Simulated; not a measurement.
Structures of Na₃Rh: which is lowest?

Plane-wave DFT with scalar-relativistic PAW potentials, cutoff 420 eV, Γ-centred meshes chosen by cell and gap, Gaussian smearing with energies taken to zero width. Every cell was relaxed (cell and atoms) in a run of its own, within the symmetry of its start. Functional: PBE.

Relaxed structures (starts from databases or built by putting these elements on another compound's sites):
A. P4/mmm, 4 atoms in the computed cell, a = 4.584 Å, c = 4.263 Å; sites (symmetry × multiplicity) Na 4/mmm × 1 + mmm. × 2, Rh 4/mmm × 1; start: built
B. Fm-3m, 4 atoms in the computed cell, a = 7.100 Å; sites (symmetry × multiplicity) Na -43m × 8 + m-3m × 4, Rh m-3m × 4; start: built

**Question.** Rank them by energy. Could pressure change the order?

**Answer.**
| structure | group | E − E(lowest) (meV/atom) | V (Å³/atom) | gap on mesh (eV) |
| --- | --- | --- | --- | --- |
| B | Fm-3m | 0.0 | 22.37 | 0.00 |
| A | P4/mmm | 23.2 | 22.40 | 0.00 |

B is lowest, 23 meV/atom under A. The two lowest differ in volume by under 3 %, too little for a first-order estimate of what pressure does to that pair (other pairs aren't weighed here); with rigid cells even 3 % in favour of the higher one would need about 6 GPa. Other structures may lie lower than all of these, and vibrations aren't counted.

Run times: 3 timed runs behind this (PBE cell relaxation; inputs of 4 atoms) took 22 s to 2.1 min of wall time each, on one thread of Arm Neoverse V1. Launch command: `dft run input.yaml --threads 1 --pin off --max-ram 2560MiB --backend cpu --events-out ev --progress --plain --runs-dir out`. The hosts were shared, so the times are rough. The program was a development build.
